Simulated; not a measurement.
# N started in the widest void in wurtzite AlN, 97 atoms, charge +1

All numbers come from an electronic-structure code (PAW, plane waves, no spin–orbit coupling) at the single k point (¼, ¼, ¼) without its symmetry partners. The atoms were relaxed with PBEsol in a fixed cell; other functionals are single points on those atoms unless said otherwise. The valence top and gap of the host come from its small cell on a dense mesh, with the band extrema sought between the mesh points, lined up by the mean potential, PBEsol gap 4.09 eV, HSE06 gap 5.54 eV. The charge correction uses an assumed dielectric constant of 8.5.

Relaxed structure:

```
Al N
1.0
     9.34145    0.00000    0.00000
     0.00000   10.78657    0.00000
     0.00000    0.00000    9.96706
Al N
48 49
Direct
  0.16682 0.08390 0.24893
  0.16392 0.08010 0.74844
  0.00142 0.33459 0.25066
  0.00142 0.33504 0.74773
  0.50141 0.08335 0.25002
  0.50141 0.08298 0.74809
  0.33209 0.33297 0.24395
  0.31282 0.31713 0.76223
  0.16789 0.58527 0.24818
  0.16861 0.58441 0.74757
  0.00142 0.83406 0.24755
  0.00141 0.83133 0.74741
  0.83602 0.08390 0.24893
  0.83890 0.08012 0.74843
  0.67076 0.33296 0.24392
  0.68996 0.31715 0.76221
  0.50141 0.59029 0.23914
  0.50146 0.61143 0.75046
  0.33418 0.83564 0.24688
  0.33198 0.83932 0.74717
  0.83495 0.58527 0.24817
  0.83423 0.58442 0.74757
  0.66866 0.83564 0.24688
  0.67088 0.83933 0.74717
  0.00144 0.16832 0.49847
  0.00144 0.16764 0.99895
  0.33434 0.16775 0.49728
  0.33399 0.16315 0.00219
  0.16959 0.41814 0.49758
  0.16510 0.41874 0.00145
  0.00144 0.66768 0.49745
  0.00144 0.66736 0.99780
  0.66855 0.16775 0.49727
  0.66887 0.16315 0.00218
  0.50148 0.42535 0.46119
  0.50143 0.41608 0.99663
  0.33433 0.67083 0.49472
  0.33244 0.66866 0.99639
  0.16704 0.91832 0.49667
  0.16707 0.91688 0.99833
  0.83330 0.41814 0.49758
  0.83777 0.41874 0.00143
  0.66857 0.67083 0.49472
  0.67044 0.66867 0.99640
  0.50145 0.91834 0.49716
  0.50143 0.91729 0.99766
  0.83585 0.91832 0.49667
  0.83581 0.91688 0.99833
  0.00142 0.16874 0.18955
  0.00142 0.16854 0.68983
  0.33464 0.16569 0.19097
  0.33068 0.16074 0.68878
  0.16647 0.41863 0.19056
  0.17012 0.41656 0.68973
  0.00142 0.66757 0.18857
  0.00144 0.66509 0.68819
  0.66821 0.16568 0.19095
  0.67216 0.16075 0.68877
  0.50142 0.41887 0.19055
  0.50136 0.37030 0.72709
  0.33245 0.66953 0.18533
  0.33066 0.67405 0.68681
  0.16727 0.91805 0.18857
  0.16485 0.91676 0.68745
  0.83638 0.41863 0.19054
  0.83270 0.41655 0.68974
  0.67039 0.66952 0.18534
  0.67224 0.67409 0.68680
  0.50143 0.91780 0.18823
  0.50143 0.91753 0.68834
  0.83557 0.91805 0.18856
  0.83801 0.91678 0.68745
  0.16729 0.08520 0.43919
  0.16717 0.08338 0.93912
  0.00143 0.33542 0.44144
  0.00142 0.33428 0.93845
  0.50143 0.08522 0.44043
  0.50142 0.08434 0.93893
  0.33440 0.33424 0.43580
  0.33040 0.33124 0.94803
  0.16887 0.58470 0.43923
  0.16786 0.58355 0.93795
  0.00143 0.83394 0.43809
  0.00142 0.83318 0.93818
  0.83558 0.08518 0.43919
  0.83567 0.08338 0.93911
  0.66850 0.33422 0.43575
  0.67244 0.33125 0.94801
  0.50143 0.59450 0.42681
  0.50143 0.58405 0.93634
  0.33410 0.83690 0.43746
  0.33447 0.83504 0.93760
  0.83399 0.58470 0.43923
  0.83499 0.58355 0.93794
  0.66877 0.83690 0.43746
  0.66838 0.83505 0.93760
  0.50161 0.46342 0.64824
```

Chemical potentials μ are those of reference phases of the elements at zero temperature by the same functional (the usual solids, diamond for C, grey Sn, and the molecules H2, N2, O2, F2, Cl2, Br2 and S8).

```tsv
functional	E(defect) − E(host) − Σ nμ + q·E_VBM (eV)	monopole (eV)	alignment (eV)	formation energy at E_F = VBM (eV)	moment (μB)	wall time, shared host
PBEsol	2.89	0.24	0.01	3.14	2.0	16 s on NVIDIA GB200 (relaxation)
```

Task: Estimate the formation energy and moment that HSE06 gives on these atoms.

Result: 2.62 eV at E_F = VBM (2.36 eV before the monopole term 0.24 eV and the alignment 0.02 eV), moment 2.0 μB.

HSE06 one-electron levels near the gap (the ten most localised at most), from the host's valence top, not corrected for the charge's images:

```csv
level (eV),spin,filling,atoms sharing it,element of the atom with most weight
-0.30,down,1.00,50.6,spread
-0.25,up,1.00,52.9,spread
-0.24,down,1.00,54.5,spread
-0.15,up,1.00,49.3,spread
-0.14,down,1.00,51.5,spread
0.18,up,1.00,5.8,N
0.28,up,1.00,6.1,N
3.35,down,0.00,3.6,N
3.38,down,0.00,3.3,N
```

PBEsol tends to spread a hole over several anions where a hybrid would trap it on one, and single points on PBEsol atoms lack that distortion.

All elements are taken at their own reference at once; growth conditions shift these energies, within the limits that competing phases set.

One k point and a cell of this size can leave errors of several tenths of an eV in such numbers.
